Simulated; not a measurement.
All numbers below come from DFT PBE, scalar-relativistic, plane waves, PAW. The final run on the 8-atom cell used 420 eV, a Γ-centred 10×10×4 mesh, 0.10 eV smearing and no spin polarisation.

Energies over the elements count from the elements' standard structures at the same level, with no fitted energy shifts. The references include crystalline Hg.

**Question.** Suggest a trial structure for a tetragonal metal made of Hg, I and Na, with a formation energy near −0.53 eV/atom and a density near 6.04 g/cm³, in a cell of 8 atoms.

**Answer.** NaHgI₂, space group P4/mmm (No. 123). Na has 8 I at 3.46–3.51 Å, 5 Na at 4.04–4.09 Å and 1 Hg at 4.04 Å; around Hg lie 8 I at 3.46–3.54 Å, 5 Hg at 3.89–4.04 Å and 1 Na at 4.04 Å; around I on a site of symmetry 4/mmm lie 8 Na at 3.51 Å and 6 I at 4.00–4.04 Å; around I on a site of symmetry 4mm lie 4 Na at 3.46 Å, 4 Hg at 3.54 Å and 6 I at 4.00–4.04 Å; 1 more site not described.

```xyz
8
Lattice="4.0417 0.0000 0.0000 0.0000 4.0417 0.0000 0.0000 0.0000 16.0649" Properties=species:S:1:pos:R:3 pbc="T T T"
Na    0.0000    0.0000   14.0206
Na    0.0000    0.0000    2.0443
Hg    0.0000    0.0000    6.0872
Hg    0.0000    0.0000    9.9776
I     2.0208    2.0208    0.0000
I     2.0208    2.0208    3.9981
I     2.0208    2.0208    8.0324
I     2.0208    2.0208   12.0668
```

The volume per atom is 32.80 Å³, the density is 6.04 g/cm³ and the formation energy is −0.53 eV/atom. The gap on the 10×10×4 mesh of the 8-atom cell is 0 eV (a metal).

It was reached by relaxing an invented guess, and it needn't be the stable form of this composition. Other answers may fit too; this one was computed.

These runs have no spin–orbit coupling, which can matter for Hg and I. The reference form of I is held partly by dispersion forces, which this level lacks. A structure relaxed within its symmetry needn't be a true minimum.

Wall time of the runs with 8 atoms in the input, where recorded: PBE single point, 3.6 s; PBE cell relaxation (2 runs), 19 s to 3 min each. They ran on one thread of Intel Xeon Platinum 8488C (Sapphire Rapids). Launch command: `dft run input.yaml --threads 1 --pin off --max-ram 2560MiB --backend cpu --events-out ev --progress --plain --runs-dir out`. Each time covers all that its run computed. The hosts were shared, and the program was a development build.
